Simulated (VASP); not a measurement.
# AlNi in VASP: work function with PBE+D3(BJ)

Aim: the work function of AlNi with PBE+D3(BJ).

All numbers are computed with VASP 6.6.1; they aren't measurements. Logs are shortened: lines on timing, memory, paths and dates and some standing lists are left out, and cuts for length are marked.

### 1 The slab as given

The cell holds a slab with vacuum, 16 atoms: a = 4.017 Å, b = 5.680 Å, c = 30.566 Å, α = 90.00°, β = 90.00°, γ = 90.00°.

The cell was built by a generator and needn't be a form met in nature.

### 2 Work function, PBE+D3(BJ)

File INCAR:

```
SYSTEM = AlNi
PREC     = Accurate       ! precision mode
ENCUT    = 520            ! plane-wave cutoff, eV
EDIFF    = 1E-6           ! SCF threshold, eV
ISMEAR   = 1              ! smearing method
SIGMA    = 0.1            ! smearing width, eV
LREAL    = .FALSE.        ! projectors in reciprocal space
LASPH    = .TRUE.         ! aspherical terms in the spheres
NELM     = 100            ! most SCF steps
ALGO     = Fast           ! electronic algorithm
ISIF     = 2              ! what is computed and relaxed
LWAVE    = .FALSE.        ! write WAVECAR
LCHARG   = .TRUE.         ! write CHGCAR
LDIPOL   = .TRUE.       
IDIPOL   = 3            
DIPOL    = 0.5 0.5 0.500
GGA      = PE             ! functional
IVDW     = 12             ! dispersion correction
LVHAR    = .TRUE.       
LVACPOTAV= .TRUE.       
KPAR     = 4
```

File KPOINTS:

```
Automatic mesh
0
G
  8 6 1
  0 0 0
```

File POSCAR:

```
AlNi                                    
1.0
    4.0165078900      0.0000000000      0.0000000000
    0.0000000000      5.6802000000      0.0000000000
    0.0000000000      0.0000000000     30.5659496500
  Ni              Al            
     8     8
Direct
     0.0000000000000000    0.7500000000000000    0.4027673266317152
     0.0000000000000000    0.2500000000000000    0.4027673266317152
     0.5000000000000000    0.7500000000000000    0.4679896392194914
     0.5000000000000000    0.2500000000000000    0.4679896392194914
     0.0000000000000000    0.7500000000000000    0.5320071007805089
     0.0000000000000000    0.2500000000000000    0.5320071007805089
     0.5000000000000000    0.7500000000000000    0.5972326733682848
     0.5000000000000000    0.2500000000000000    0.5972326733682848
     0.5000000000000000    0.5000000000000000    0.3970616435068693
     0.5000000000000000    0.0000000000000000    0.3970616435068693
     0.0000000000000000    0.5000000000000000    0.4660748438004161
     0.0000000000000000    0.0000000000000000    0.4660748438004161
     0.5000000000000000    0.5000000000000000    0.5339218961995842
     0.5000000000000000    0.0000000000000000    0.5339218961995842
     0.0000000000000000    0.5000000000000000    0.6029383564931309
     0.0000000000000000    0.0000000000000000    0.6029383564931309
```

Potentials or basis: VASP PAW PBE potentials, release 64 (Ni, Al).

Started as:

```sh
$ cat potpaw_PBE.64/Ni/POTCAR potpaw_PBE.64/Al/POTCAR > POTCAR
$ mpirun -np 4 vasp_std > vasp.out
```

OUTCAR:

```text
SYSTEM = AlNi
   PREC = Accurate
   ENCUT = 520
   EDIFF = 1E-6
   ISMEAR = 1
   LREAL = .FALSE.
   LASPH = .TRUE.
   NELM = 100
   ISIF = 2
   GGA = PE
   IVDW = 12
 IVDW          = 12

 ion  position               nearest neighbor table
   1  0.000  0.750  0.403-  11 2.40  12 2.40   9 2.47  10 2.47   9 2.47  10 2.47   3 2.83   3 2.83
                             2 2.84   2 2.84
   2  0.000  0.250  0.403-  11 2.40  12 2.40   9 2.47  10 2.47   9 2.47  10 2.47   4 2.83   4 2.83
                             1 2.84   1 2.84
   3  0.500  0.750  0.468-  11 2.46  12 2.46  11 2.46  12 2.46  13 2.47  14 2.47   9 2.59  10 2.59
                             5 2.80   5 2.80   1 2.83   1 2.83   4 2.84   4 2.84
   4  0.500  0.250  0.468-  11 2.46  12 2.46  11 2.46  12 2.46  13 2.47  14 2.47   9 2.59  10 2.59
                             6 2.80   6 2.80   2 2.83   2 2.83   3 2.84   3 2.84
   5  0.000  0.750  0.532-  13 2.46  14 2.46  13 2.46  14 2.46  11 2.47  12 2.47  15 2.59  16 2.59
                             3 2.80   3 2.80   7 2.83   7 2.83   6 2.84   6 2.84
   6  0.000  0.250  0.532-  13 2.46  14 2.46  13 2.46  14 2.46  11 2.47  12 2.47  15 2.59  16 2.59
                             4 2.80   4 2.80   8 2.83   8 2.83   5 2.84   5 2.84
   7  0.500  0.750  0.597-  13 2.40  14 2.40  15 2.47  16 2.47  15 2.47  16 2.47   5 2.83   5 2.83
                             8 2.84   8 2.84
   8  0.500  0.250  0.597-  13 2.40  14 2.40  15 2.47  16 2.47  15 2.47  16 2.47   6 2.83   6 2.83
                             7 2.84   7 2.84
   9  0.500  0.500  0.397-   1 2.47   2 2.47   1 2.47   2 2.47   3 2.59   4 2.59  10 2.84  10 2.84
[... 23 lines left out ...]
 A1 = (   4.0165078900,   0.0000000000,   0.0000000000)
 A2 = (   0.0000000000,   5.6802000000,   0.0000000000)
 A3 = (   0.0000000000,   0.0000000000,  30.5659496500)

Analysis of symmetry for initial positions (statically):
=====================================================================
 Subroutine PRICEL returns following result:

  LATTYP: Found a simple orthorhombic cell.
 ALAT       =     2.8401000000
 B/A-ratio  =     1.4142135453
 C/A-ratio  =    10.7622793740

  Lattice vectors:

 A1 = (   0.0000000000,  -2.8401000000,   0.0000000000)
 A2 = (   4.0165078900,   0.0000000000,   0.0000000000)
 A3 = (   0.0000000000,   0.0000000000,  30.5659496500)

   2 primitive cells build up your supercell.

 Routine SETGRP: Setting up the symmetry group for a
 simple orthorhombic supercell.

 Subroutine GETGRP returns: Found  8 space group operations
 (whereof  4 operations were pure point group operations)
 out of a pool of  8 trial point group operations.

The static configuration has the point symmetry C_2v.
 The point group associated with its full space group is D_2h.

Analysis of symmetry for dynamics (positions and initial velocities):
=====================================================================
 Subroutine PRICEL returns following result:

  LATTYP: Found a simple orthorhombic cell.
 ALAT       =     2.8401000000
 B/A-ratio  =     1.4142135453
 C/A-ratio  =    10.7622793740

  Lattice vectors:

 A1 = (   0.0000000000,  -2.8401000000,   0.0000000000)
 A2 = (   4.0165078900,   0.0000000000,   0.0000000000)
 A3 = (   0.0000000000,   0.0000000000,  30.5659496500)

   2 primitive cells build up your supercell.

 Routine SETGRP: Setting up the symmetry group for a
 simple orthorhombic supercell.

 Subroutine GETGRP returns: Found  8 space group operations
 (whereof  4 operations were pure point group operations)
 out of a pool of  8 trial point group operations.

The dynamic configuration has the point symmetry C_2v.
 The point group associated with its full space group is D_2h.

 Subroutine INISYM returns: Found  8 space group operations
 (whereof  4 operations are pure point group operations),
 and found     2 'primitive' translations

----------------------------------------------------------------------------------------

                                     Primitive cell

  volume of cell :     348.6745

  direct lattice vectors                    reciprocal lattice vectors
     0.000000000 -2.840100000  0.000000000     0.000000000 -0.352100278  0.000000000
     4.016507890  0.000000000  0.000000000     0.248972497  0.000000000  0.000000000
     0.000000000  0.000000000 30.565949650     0.000000000  0.000000000  0.032716144

  length of vectors
[... 28 lines left out ...]
 Grid dimensions read from file:
 generate k-points for:    8    6    1

 Generating k-lattice:

  Cartesian coordinates                     Fractional coordinates (reciprocal lattice)
     0.031121562  0.000000000  0.000000000     0.125000000  0.000000000  0.000000000
     0.000000000  0.029341690  0.000000000     0.000000000  0.166666667  0.000000000
     0.000000000  0.000000000  0.032716144     0.000000000  0.000000000  1.000000000

  Length of vectors
     0.031121562  0.029341690  0.032716144

  Shift w.r.t. Gamma in fractional coordinates (k-lattice)
     0.000000000  0.000000000  0.000000000

 Subroutine IBZKPT returns following result:
 ===========================================

 Found     20 irreducible k-points:

 Following reciprocal coordinates:
            Coordinates               Weight
  0.000000  0.000000  0.000000      1.000000
  0.125000  0.000000  0.000000      2.000000
  0.250000  0.000000  0.000000      2.000000
  0.375000  0.000000  0.000000      2.000000
  0.500000  0.000000  0.000000      1.000000
  0.000000  0.166667  0.000000      2.000000
[... 12 lines left out ...]
  0.375000  0.500000  0.000000      2.000000
  0.500000  0.500000  0.000000      1.000000
   k-points           NKPTS =     20   k-points in BZ     NKDIM =     20   number of bands    NBANDS=     62
   number of dos      NEDOS =    301   number of ions     NIONS =     16
   total plane-waves  NPLWV = 302400
   dimension x,y,z NGX =    30 NGY =   42 NGZ =  240
   dimension x,y,z NGXF=    60 NGYF=   84 NGZF=  480
   ions per type =               8   8
   NGX,Y,Z   is equivalent  to a cutoff of  12.42, 12.29, 13.05 a.u.
   NGXF,Y,Z  is equivalent  to a cutoff of  24.83, 24.58, 26.11 a.u.
 SYSTEM =  AlNi
   PREC   = accura    normal or accurate (medium, high low for compatibility)
   ISTART =      0    job   : 0-new  1-cont  2-samecut
   ICHARG =      2    charge: 1-file 2-atom 10-const
   ISPIN  =      1    spin polarized calculation?
   LNONCOLLINEAR =      F non collinear calculations
   LSORBIT =      F    spin-orbit coupling
   LASPH  =      T    aspherical Exc in radial PAW
   ENCUT  =  520.0 eV  38.22 Ry    6.18 a.u.   7.47 10.56 56.83*2*pi/ulx,y,z
   NELM   =    100;   NELMIN=  2; NELMDL= -5     # of ELM steps
   EDIFF  = 0.1E-05   stopping-criterion for ELM
   LREAL  =      F    real-space projection
   EDIFFG = 0.1E-04   stopping-criterion for IOM
   NSW    =      0    number of steps for IOM
   IBRION =     -1    ionic relax: 0-MD 1-quasi-New 2-CG
   NFREE  =      0    steps in history (QN), initial steepest desc. (CG)
   ISIF   =      2    stress and relaxation
   ISYM   =      2    0-nonsym 1-usesym 2-fastsym
   POTIM  = 0.5000    time-step for ionic-motion
   TEBEG  =    0.0;   TEEND  =   0.0 temperature during run
   PSTRESS=    0.0 pullay stress
   NELECT =     104.0000    total number of electrons
   NUPDOWN=      -1.0000    fix difference up-down
   EMIN   =  10.00;   EMAX   =-10.00  energy-range for DOS
   EFERMI =   0.00;   METHOD = LEGACY
   ISMEAR =     1;   SIGMA  =   0.10  broadening in eV -4-tet -1-fermi 0-gaus
   EFERMI_NEDOS =   21; number of points for ismear=-14 and -15
   IALGO  =     68    algorithm
   IMIX   =      4    mixing-type and parameters
     AMIX     =   0.40;   BMIX     =  1.00
     AMIX_MAG =   1.60;   BMIX_MAG =  1.00
  volume/ion in A,a.u.               =      43.58       294.12
  Fermi-wavevector in a.u.,A,eV,Ry     =   0.868166  1.640595 10.254867  0.753711
  Thomas-Fermi vector in A             =   1.986805
   LORBIT       =      0    0 simple, 1 ext, 2 COOP (PROOUT), +10 PAW based schemes
   GGA     = PE    functional components
   LHFCALC =     F    Hartree Fock is set to
   AEXX    =    0.0000 exact exchange contribution
   IVDW    =    12    specifies the selected vdW correction
   LEPSILON=     F    determine dielectric tensor
   LRPA    =     F    only Hartree local field effects (RPA)
 non-spin polarized calculation
 RMM-DIIS sequential band-by-band and
 Methfessel and Paxton  Order N= 1 SIGMA  =   0.10
  energy-cutoff  :      520.00
  volume of cell :      697.35
 maximum number of plane-waves:     18842
 NGX is ok and might be reduce to    30
   NGX = 15   NGY = 21   NGZ =113

 number of electron     103.9999933 magnetization

 dipolmoment           0.000000      0.000000      0.001360 electrons x Angstroem

 Free energy of the ion-electron system (eV)
  ---------------------------------------------------
  ext. energy  EPLUGINS =         0.00000000
  ---------------------------------------------------
  free energy    TOTEN  =       -79.85626639 eV

  energy without entropy =      -79.85150667  energy(sigma->0) =      -79.85467982

 E-fermi :  -0.6841     XC(G=0):  -3.9342

 val. band max:       -0.6953052053   @ k =   0.3750   0.3333   0.0000
 cond. band min:      -0.6729703146   @ k =   0.2500   0.3333   0.0000
 fundamental gap:      0.0223348908
 Fermi energy:        -0.6841493280

 k-point     1 :       0.0000    0.0000    0.0000
  band No.  band energies     occupation
      1     -11.4192      2.00000
      2      -9.9753      2.00000
      3      -8.0736      2.00000
      4      -7.1889      2.00000
      5      -7.0618      2.00000
      6      -6.3456      2.00000
[... 1289 lines left out ...]
     61       3.0118      0.00000
     62       3.0119      0.00000

------------------------ aborting loop because EDIFF is reached ----------------------------------------

 Edisp (eV)   -5.30641

 E8    (eV) :    -2.4325

  FORCE on cell =-STRESS in cart. coord.  units (eV):
  Direction    XX          YY          ZZ          XY          YZ          ZX
  --------------------------------------------------------------------------------------
  -------------------------------------------------------------------------------------
  Total      -4.43802    -6.58269    -0.03326     0.00000     0.00000     0.00000
  in kB     -10.19646   -15.12390    -0.07641     0.00000     0.00000     0.00000
  external pressure =       -8.47 kB  Pullay stress =        0.00 kB

 VOLUME and BASIS-vectors are now :
 -----------------------------------------------------------------------------
  energy-cutoff  :      520.00
  volume of cell :      697.35
      direct lattice vectors                 reciprocal lattice vectors
     4.016507890  0.000000000  0.000000000     0.248972497  0.000000000  0.000000000
     0.000000000  5.680200000  0.000000000     0.000000000  0.176050139  0.000000000
     0.000000000  0.000000000 30.565949650     0.000000000  0.000000000  0.032716144

 POSITION                                       TOTAL-FORCE (eV/Angst)
 -----------------------------------------------------------------------------------
      0.00000      4.26015     12.31097         0.000000      0.000000     -0.010950
      0.00000      1.42005     12.31097         0.000000      0.000000     -0.010950
      2.00825      4.26015     14.30455         0.000000      0.000000     -0.011754
      2.00825      1.42005     14.30455         0.000000     -0.000000     -0.011754
      0.00000      4.26015     16.26130         0.000000      0.000000      0.011754
      0.00000      1.42005     16.26130         0.000000      0.000000      0.011754
[... 8 lines left out ...]
      0.00000      2.84010     18.42938         0.000000      0.000000     -0.010776
      0.00000      0.00000     18.42938         0.000000      0.000000     -0.010776
 -----------------------------------------------------------------------------------
    total drift:                                0.000000      0.000000      0.135433

  FREE ENERGIE OF THE ION-ELECTRON SYSTEM (eV)
  ---------------------------------------------------
  free  energy   TOTEN  =       -85.1626747668 eV

  energy  without entropy=      -85.1579150433  energy(sigma->0) =      -85.16108819

 vacuum level on the upper side and lower side of the slab         4.060         4.050
```

Wall time 5.5 min (4 MPI ranks of AMD EPYC 9R45 (Zen 5), shared host); peak memory 1 GiB.

What came out:

```
Free energy                     : -85.1627 eV
Largest force                   : 0.013 eV/Å
Band gap on the k mesh          : none (metal or under the smearing width)
Dispersion energy per atom      : -0.332 eV
Work function of the upper face : 4.74 eV
Work function of the lower face : 4.73 eV
```

Forces on the atoms (eV/Å):
```
Ni   0.000  0.000 -0.011
Ni   0.000  0.000 -0.011
Ni   0.000  0.000 -0.012
Ni   0.000  0.000 -0.012
Ni   0.000  0.000  0.012
Ni   0.000  0.000  0.012
Ni   0.000  0.000  0.011
Ni   0.000  0.000  0.011
Al   0.000  0.000  0.011
Al   0.000  0.000  0.011
Al   0.000  0.000  0.013
Al   0.000  0.000  0.013
Al   0.000  0.000 -0.013
Al   0.000  0.000 -0.013
Al   0.000  0.000 -0.011
Al   0.000  0.000 -0.011
```
